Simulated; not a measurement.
The elements of this relaxed trial crystal are hidden behind letters.

```
lattice vectors (Å)
   4.1129    0.0000    0.0000
   0.0000    4.1129    0.0000
   0.0000    0.0000    5.8289
fractional positions
X 0.0000 0.0000 0.5000
Z 0.5000 0.5000 0.0000
Q 0.0000 0.0000 0.0000
Q 0.5000 0.5000 0.5000
```

Level of theory: DFT PBE, scalar-relativistic, plane waves, PAW. Plane waves to 420 eV, a 12×12×8 mesh through Γ for the 4-atom cell and 0.10 eV Gaussian smearing; no spin polarisation.

```
Space group                                : P4/mmm (No. 123)
Conventional cell                          : a = 4.113 Å, c = 5.829 Å
Volume per atom                            : 24.65 Å³
Density                                    : 5.13 g/cm³
Energy over the elements                   : −0.16 eV/atom
Gap on the 12×12×8 mesh of the 4-atom cell : 0 eV (a metal)
```

Energies are uncorrected and count from the elements' standard states at the same level.

**Question.** X is a p-block element of period 5, Z is a p-block element of period 5 and Q is a p-block element of period 3. Which elements are they?

**Answer.** X = Sn, Z = Sb, Q = S, so the formula is SnSbS2. Density times volume gives a mean mass of 5.13 × 24.65/1.6605 = 76.2 u per atom, and this set has 76.1 u. Sn has 6 S at 2.91 Å; Sb is surrounded by 6 S at 2.91 Å; around S on its first site lie 4 Sb at 2.91 Å and 2 Sn at 2.91 Å; 1 more site not described. Swapping Sn and Sb gives the same structure, so either order is right.

Spin–orbit coupling, which can matter for Sb, is left out. An odd number of electrons in the primitive cell allows no gap without spin; a larger cell or a magnetic state could open one. A structure relaxed within its symmetry needn't be a true minimum.

Wall times with 4 atoms in the input, where recorded: PBE single point, 3.6 s; PBE cell relaxation, 91 s. They ran on one thread of Arm Neoverse V2. Launch command: `dft run input.yaml --threads 1 --pin off --max-ram 2560MiB --backend cpu --events-out ev --progress --plain --runs-dir out`. This isn't a like-for-like benchmark. The hosts were shared, and the program was a development build.
